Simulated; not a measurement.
## Band structure of ScBi

```yaml
crystal:
  lattice:
    - [0.00000, 3.01538, 3.01538]
    - [3.01538, 0.00000, 3.01538]
    - [3.01538, 3.01538, 0.00000]
  atoms:
    - { symbol: Sc, position: [0.00000, 0.00000, 0.00000] }
    - { symbol: Bi, position: [0.50000, 0.50000, 0.50000] }
```

Atom numbers follow the list: Sc1, Bi2.

The cell was built from the rocksalt type and relaxed in the same program, and has space group Fm-3m; it needn't be a known or the stable phase.

No spin–orbit coupling, which matters for the heavy atoms here.

The calculation used an electronic-structure code, DFT, PBE, all-electron LAPW, scalar-relativistic.

The runs use a Γ-centred 10×10×10 k mesh, Fermi–Dirac smearing of 0.05 eV, basis error target 0.25 meV/atom, no spin polarisation.

Points in fractions of the reciprocal vectors of this cell: Γ (0, 0, 0), X (0.5, 0, 0.5), U (0.625, 0.25, 0.625), K (0.375, 0.375, 0.75), L (0.5, 0.5, 0.5), W (0.5, 0.25, 0.75). The path joins them by straight lines in the order Γ–X–U–K–Γ–L–W–X; legs that retrace an earlier one aren't tabulated. Energies are in eV from the Fermi level.

**Question.** List the levels at L between -5 and 1 eV.

**Answer.** -4.61, -1.67 (×2).

**Question.** List the levels at W between -5 and 1 eV.

**Answer.** -2.90 (×2), -2.36.

**Question.** List the levels at X between -5 and 1 eV.

**Answer.** -3.65, -1.00 (×2), -0.45.

**Question.** What is the band gap?

**Answer.** none: bands cross the Fermi level, a metal.

Run time: the run behind this (2 atoms in its input) took 16 s (wall time) on one thread (processor not recorded). Launch command: `dft run input.yaml --threads 1 --pin off --max-ram 2048MiB --backend cpu --events-out ev --progress --plain --runs-dir out`. The program was a development build.
